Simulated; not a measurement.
## Is this Cu3SbSe4 structure a true minimum?

The structure comes from a generated guess, relaxed at this level; another structure or a mixture of phases may lie lower.

Method: DFT PBE, scalar-relativistic, plane waves, PAW. Cutoff 420 eV; k points 6×6×6 on the computed 8-atom cell (Γ-centred); Gaussian smearing, width 0.10 eV; no spin polarisation.

The cell below (8 atoms, space group P-43m (No. 215)) is relaxed within its symmetry.

```cif
data_structure
_symmetry_space_group_name_H-M 'P 1'
_symmetry_Int_Tables_number 1
_cell_length_a 5.7197
_cell_length_b 5.7197
_cell_length_c 5.7197
_cell_angle_alpha 90.000
_cell_angle_beta 90.000
_cell_angle_gamma 90.000
_cell_volume 187.12
loop_
_atom_site_label
_atom_site_type_symbol
_atom_site_fract_x
_atom_site_fract_y
_atom_site_fract_z
_atom_site_occupancy
Cu1 Cu 0.00000 0.00000 0.50000 1
Cu2 Cu 0.00000 0.50000 0.00000 1
Cu3 Cu 0.50000 0.00000 0.00000 1
Sb1 Sb 0.50000 0.50000 0.50000 1
Se1 Se 0.76821 0.76821 0.23179 1
Se2 Se 0.76821 0.23179 0.76821 1
Se3 Se 0.23179 0.76821 0.76821 1
Se4 Se 0.23179 0.23179 0.23179 1
```

For the test it was strained at random (σ = 1.5 % a component), the atoms were moved at random (σ = 0.05 Å), and all was relaxed again on a coarse 4×4×4 mesh (in the run’s order of axes) with 0.20 eV smearing, with no symmetry imposed.

These runs have no spin–orbit coupling, which can matter for Sb. No Hubbard U is applied to the 3d shell of Cu.

Task: Does it come back?

Result: It returns, within 1 meV/atom of the unmoved cell on that mesh and with the same symmetry when read at 0.1 Å (P1 at 0.01 Å, so small strains and shifts remain). So it is stable against the distortions that fit this cell and that this random move excites. Modes that don't fit the cell aren't tested.

Wall times with 8 atoms in the input, where recorded: PBE single point, 10 s; PBE cell relaxation (2 runs), 95 s to 4.3 min each. They ran on one thread of Intel Xeon Platinum 8375C (Ice Lake). Launch command: `dft run input.yaml --threads 1 --pin off --max-ram 2560MiB --backend cpu --events-out ev --progress --plain --runs-dir out`. Each time covers all that its run computed. The hosts were shared, so the times are rough. The program was a development build.
